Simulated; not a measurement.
# Structure search for Hf2Ge3Ru

Method: DFT PBE, scalar-relativistic, plane waves, PAW. All cells share a 420 eV cutoff and Γ-centred k meshes spaced at most about 0.3 Å⁻¹ (about 0.25 or finer for metals, 2π included). Spin is collinear in cells that carry moments; the others ran without spin or lost their moments.

Energies over the elements count from the elements' standard structures at the same level, with no fitted energy shifts.

Temperature and zero-point effects are left out. Only the structures computed here compete, so a lower one can exist. Spin–orbit coupling, which can matter for Hf, is left out. The magnetic state reached may not be the lowest.

Invented guesses were relaxed alike, and ends that match in structure, energy and magnetic state were merged. ΔE counts from the first row. Coordination counts Ge atoms around Hf and Ru (those within 1.25 times the shortest such distance or 1.15 times the sum of covalent radii). The ends were matched against large subsets of the Crystallography Open Database and the Materials Project, so a missing match doesn't prove that a structure is unreported.

| # | reached from | type and space group | atoms | Å³/atom | coordination | ΔE (meV/atom) | gap on mesh (eV) | moments | in databases |
| --- | --- | --- | --- | --- | --- | --- | --- | --- | --- |
| 1 | Al3Ni2Pt type (P4/mmm) | P4/mmm (No. 123) | 6 | 17.0 | Hf 8, Ru 8 | 0 | 0.00 | none | no match |
| 2 | Hf2CuSb3 type (P-4m2) | P-4m2 (No. 115) | 6 | 18.6 | Hf 7, Ru 4 | 148 | 0.00 | none | no match |
| 3 | random cell | P4/mmm (No. 123) | 6 | 23.2 | Hf 4, Ru 4 | 1189 | 0.00 | parallel, 2.0 μB | no match |

The lowest: Space group P4/mmm (No. 123), tetragonal, a = 3.080 Å, c = 10.723 Å. Hf has 8 Ge at 2.89–2.94 Å, 4 Hf at 3.08 Å and 1 Ru at 3.38 Å; Ge on a site of symmetry 4mm has 4 Ru at 2.63 Å, 4 Hf at 2.89 Å and 5 Ge at 2.95–3.08 Å; Ge on a site of symmetry 4/mmm has 8 Hf at 2.94 Å and 4 Ge at 3.08 Å; Ru is surrounded by 8 Ge at 2.63 Å, 4 Ru at 3.08 Å and 2 Hf at 3.38 Å. Its energy over the elements is −0.35 eV/atom. A negative formation energy is needed for stability but isn't enough: competing phases decide. An observed structure of this formula, if there is one, may be missing.

```
Hf Ge Ru
1.0
     3.08049    0.00000    0.00000
     0.00000    3.08049    0.00000
     0.00000    0.00000   10.72322
Hf Ge Ru
2 3 1
Direct
  0.00000 0.00000 0.31529
  0.00000 0.00000 0.68471
  0.50000 0.50000 0.13776
  0.50000 0.50000 0.50000
  0.50000 0.50000 0.86224
  0.00000 0.00000 0.00000
```

The second: Space group P-4m2 (No. 115), tetragonal, a = 3.542 Å, c = 8.876 Å. Hf has 2 Ru at 2.81 Å, 7 Ge at 2.81–2.96 Å and 4 Hf at 3.54 Å; Ge on a site of symmetry -4m2 has 4 Ru at 2.50 Å and 4 Hf at 2.81 Å; around Ge on a site of symmetry 2mm lie 4 Ge at 2.85 Å and 5 Hf at 2.94–2.96 Å; Ru is surrounded by 4 Ge at 2.50 Å and 4 Hf at 2.81 Å. Counting Ge atoms around Hf and Ru, the first has Hf 8, Ru 8 and the second has Hf 7, Ru 4. Cells relaxed within their symmetry can be saddle points.

```yaml
crystal:
  lattice:
    - [3.54226, 0.00000, 0.00000]
    - [0.00000, 3.54226, 0.00000]
    - [0.00000, 0.00000, 8.87604]
  atoms:
    - { symbol: Hf, position: [0.00000, 0.50000, 0.75454] }
    - { symbol: Hf, position: [0.50000, 0.00000, 0.24546] }
    - { symbol: Ge, position: [0.50000, 0.50000, 0.00000] }
    - { symbol: Ge, position: [0.00000, 0.50000, 0.42365] }
    - { symbol: Ge, position: [0.50000, 0.00000, 0.57635] }
    - { symbol: Ru, position: [0.00000, 0.00000, 0.00000] }
```

Some types were kept out of the candidates beforehand, so the set may lack a known form.
